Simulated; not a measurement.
## O started on an In site next to In started in the widest void in zincblende InAs, 65 atoms, charge +1

Theory: DFT, PBEsol, PAW, plane waves.

Command:

```sh
dft run in.yaml --threads 8 --pin off --max-ram 118750MiB --runs-dir r --events-out ev --progress --plain --backend cuda --devices 0, --max-vram 170GiB
```

The input less its lattice and atoms (starting moments on atoms near the defect: 1 μB in all):

```yaml
crystal:
  symmetry: { detect: false }
kpoints:
  mp_grid: { grid: [1, 1, 1], shift: [0.25, 0.25, 0.25] }
hamiltonian:
  xc: pbesol
total_charge: 1
magnetization:
  spin_polarized: true
scf:
  occupations: { method: fermi_dirac, width: 0.01 }
relax:
  f_tol: 0.03
  max_steps: 80
  escape_saddle: false
  adjacent_minimum: "off"
output:
  forces: true
  eigenvalues: true
  populations: true
  charged_corrections: { epsilon: 15.1 }
```

Start:

```xyz
65
Lattice="12.1747 0.0000 0.0000 0.0000 12.1747 0.0000 0.0000 0.0000 12.1747" Properties=species:S:1:pos:R:3 pbc="T T T"
In   12.1627    0.0159    0.0032
In   12.1611    0.0428    6.0353
In    0.0160    6.0982    0.0263
In    0.0166    6.0755    6.1073
In    6.1026    0.0053    0.0324
In    6.1078   12.1677    6.1163
In    6.0871    6.0599   12.1666
In    3.0537    3.0751    0.0504
In    3.0544    3.0537    6.0759
In    3.0581    9.0997   12.1688
In    3.0351    9.1156    6.1107
In    9.1692    3.0427    0.0177
In    9.1550    3.0085    6.0946
In    9.1367    9.1389   12.1666
In    9.1229    9.0943    6.1142
In    3.0333   12.1609    3.0235
In    3.0092    0.0125    9.1290
In    3.0201    6.0628    3.0487
In    3.0491    6.0393    9.1196
In    9.1702   12.1558    3.0416
In    9.1364    0.0028    9.1439
In    9.1036    6.0950    3.0462
In    9.1039    6.1049    9.1379
In    0.0071    3.0452    3.0629
In   12.1608    3.0348    9.1452
In    0.0177    9.1418    3.0347
In    0.0065    9.1527    9.0783
In    6.0359    3.0438    3.0494
In    6.0775    3.0645    9.1560
In    6.0763    9.1002    3.0144
In    6.0711    9.1347    9.1260
In    6.0848    6.0341    9.1136
O     6.1203    6.0969    6.0862
As    1.5261    1.5543    1.5329
As    1.5122    1.5432    7.5949
As    1.5183    7.5737    1.5056
As    1.5170    7.6241    7.6366
As    7.6108    1.5253    1.5160
As    7.5903    1.5186    7.5933
As    7.6438    7.5711    1.5146
As    7.6368    7.5974    7.6160
As    4.6122    4.5422    1.5291
As    4.5489    4.5287    7.5861
As    4.5541   10.6757    1.5279
As    4.5450   10.6243    7.6034
As   10.6378    4.5674    1.5445
As   10.6479    4.5660    7.5621
As   10.6742   10.6373    1.5403
As   10.6587   10.6649    7.6184
As    4.5711    1.5136    4.5476
As    4.5579    1.5249   10.6628
As    4.5894    7.5956    4.5573
As    4.5618    7.6139   10.6558
As   10.6399    1.5142    4.5770
As   10.6491    1.5412   10.6811
As   10.6517    7.5780    4.5360
As   10.6520    7.5796   10.6563
As    1.5306    4.5754    4.5616
As    1.5377    4.5641   10.6391
As    1.5134   10.6548    4.5737
As    1.5170   10.6529   10.6502
As    7.6297    4.5965    4.5361
As    7.5994    4.5512   10.6725
As    7.6194   10.6587    4.5817
As    7.6058   10.6777   10.6429
```

Steps:

```tsv
step	energy less the first (eV)	largest force component (eV/Å)
start	0.000	1.508
1	-1.665	1.966
2	-2.444	1.808
3	-3.146	0.917
4	-3.422	1.296
5	-3.698	0.490
6	-3.908	0.688
7	-4.117	0.726
8	-4.341	0.902
9	-4.584	1.068
10	-4.839	1.009
11	-5.053	0.470
12	-5.272	0.509
13	-5.523	0.549
14	-5.780	0.446
15	-6.142	0.714
16	-6.286	1.054
17	-6.403	0.330
18	-6.426	0.172
19	-6.426	0.325
20	-6.432	0.139
21	-6.435	0.197
22	-6.440	0.117
23	-6.442	0.027
24	-6.442	0.027
25	-6.443	0.028
26	-6.443	0.029
```

A structure on the way, about -2.44 eV from the start:

```xyz
65
Lattice="12.1747 0.0000 0.0000 0.0000 12.1747 0.0000 0.0000 0.0000 12.1747" Properties=species:S:1:pos:R:3 pbc="T T T"
In    0.0059    0.0032    0.0111
In   12.1707    0.0099    6.0655
In    0.0004    6.0846    0.0159
In    0.0015    6.0917    6.0925
In    6.0959    0.0106    0.0236
In    6.0912   12.1569    6.0920
In    6.0968    6.0855    0.1118
In    3.0471    3.0510    0.0166
In    3.0080    2.9911    6.0031
In    2.9868    9.1812    0.0472
In    3.0813    9.0819    6.0678
In    9.1978    2.9873    0.0752
In    9.0906    3.0752    6.0757
In    9.1447    9.1396   12.1578
In    9.1744    9.1514    6.0193
In    3.0261   12.1699    3.0440
In    3.0313    0.0043    9.1338
In    3.0911    6.1022    3.0848
In    2.9135    6.0311    9.1066
In    9.1332   12.1581    3.0399
In    9.1319    0.0059    9.1367
In    9.0872    6.0866    3.0913
In    9.2632    6.1354    9.1116
In    0.0005    3.0416    3.0597
In   12.1644    3.0529    9.1307
In    0.0144    9.1244    3.0473
In   12.1647    9.1425    9.1307
In    6.1033    3.0726    3.0982
In    6.0421    2.8914    9.1296
In    6.0845    9.0884    3.0778
In    6.1330    9.2529    9.1122
In    6.1043    6.0885    8.9458
O     6.0738    5.9985    5.7120
As    1.5172    1.5283    1.5282
As    1.5128    1.5279    7.6164
As    1.5397    7.5992    1.5390
As    1.5168    7.6148    7.6067
As    7.6148    1.5342    1.5574
As    7.6181    1.5166    7.6108
As    7.6285    7.6317    1.5131
As    7.6129    7.6110    7.5321
As    4.5573    4.5599    1.5454
As    4.5664    4.5509    7.5069
As    4.5744   10.6388    1.5408
As    4.5355   10.6660    7.6041
As   10.6519    4.5817    1.5652
As   10.6518    4.5495    7.6105
As   10.6648   10.6463    1.5164
As   10.6478   10.6651    7.6025
As    4.5811    1.4917    4.5613
As    4.5325    1.4914   10.6994
As    4.7134    7.4709    4.7136
As    4.5303    7.6233   10.6600
As   10.6321    1.5395    4.5498
As   10.6605    1.5184   10.6512
As   10.6751    7.5988    4.5560
As   10.6935    7.6270   10.6736
As    1.5194    4.5828    4.5634
As    1.4924    4.5386   10.6964
As    1.5379   10.6382    4.5697
As    1.5104   10.6569   10.6572
As    7.4752    4.7019    4.7252
As    7.6415    4.5130   10.6685
As    7.6043   10.6432    4.5532
As    7.6164   10.6774   10.6846
```

End:

```
In O As
1.0
    12.17468    0.00000    0.00000
     0.00000   12.17468    0.00000
     0.00000    0.00000   12.17468
In O As
32 1 32
Direct
  0.99959 0.99944 0.00555
  0.99441 0.00375 0.50557
  0.00543 0.50277 0.00080
  0.99968 0.50086 0.50661
  0.49749 0.99687 0.00440
  0.49864 0.99991 0.50667
  0.49951 0.50000 0.00774
  0.24998 0.25140 0.00736
  0.24842 0.24968 0.50383
  0.24943 0.75028 0.00679
  0.23958 0.75967 0.50752
  0.75042 0.24787 0.00351
  0.74890 0.25272 0.51042
  0.74726 0.74976 0.00741
  0.74716 0.74830 0.50452
  0.25057 0.99795 0.25457
  0.24885 0.00127 0.75642
  0.25077 0.49997 0.25851
  0.25023 0.50060 0.75561
  0.75058 0.99825 0.25555
  0.74977 0.99883 0.75451
  0.76537 0.49848 0.24224
  0.75010 0.50012 0.75953
  0.00193 0.24796 0.25497
  0.00070 0.24999 0.75599
  0.99927 0.74904 0.25600
  0.99833 0.75108 0.75615
  0.49919 0.23942 0.24778
  0.50000 0.24916 0.75882
  0.50065 0.74591 0.26041
  0.49859 0.75269 0.75970
  0.47760 0.52336 0.52583
  0.56104 0.47673 0.38705
  0.12555 0.12322 0.13007
  0.12323 0.12487 0.62973
  0.12520 0.62461 0.13203
  0.12305 0.62601 0.63219
  0.62646 0.11850 0.12520
  0.62284 0.12513 0.63186
  0.62498 0.62279 0.13336
  0.62542 0.62893 0.63812
  0.37467 0.37465 0.13308
  0.37208 0.37155 0.63303
  0.37621 0.87164 0.13245
  0.37268 0.87582 0.63221
  0.88454 0.37060 0.12037
  0.87467 0.37677 0.63331
  0.87433 0.87381 0.13040
  0.87263 0.87362 0.62892
  0.37342 0.12352 0.38024
  0.37294 0.12505 0.88239
  0.36167 0.63587 0.38393
  0.37372 0.62471 0.88219
  0.87014 0.12899 0.38002
  0.87478 0.12330 0.87870
  0.87362 0.62361 0.38034
  0.87377 0.62683 0.88236
  0.12275 0.37523 0.38090
  0.12654 0.37477 0.87910
  0.11762 0.88104 0.37916
  0.12405 0.87481 0.88087
  0.64165 0.36136 0.35392
  0.62372 0.37501 0.88260
  0.62345 0.87553 0.38141
  0.62479 0.87582 0.88130
```

The run converged.

Time: 37 s of wall time on one NVIDIA GB200 with 8 processor threads, on a host shared with other runs; peak host memory 2.4 GiB.

**Question.** How much energy did the relaxation gain, and which atom moved most?

**Answer.** 6.44 eV in 26 steps, from a start with small random displacements (neighbours that lie too close to an added atom are first pushed off); atom 32 (In) moved 2.75 Å, the median atom 0.09 Å (drift of the whole cell removed).

The moment started at 1 μB and ended at 0.5 μB; no other spin state is shown. The one k point has no symmetry partners, which can distort the end along one axis.
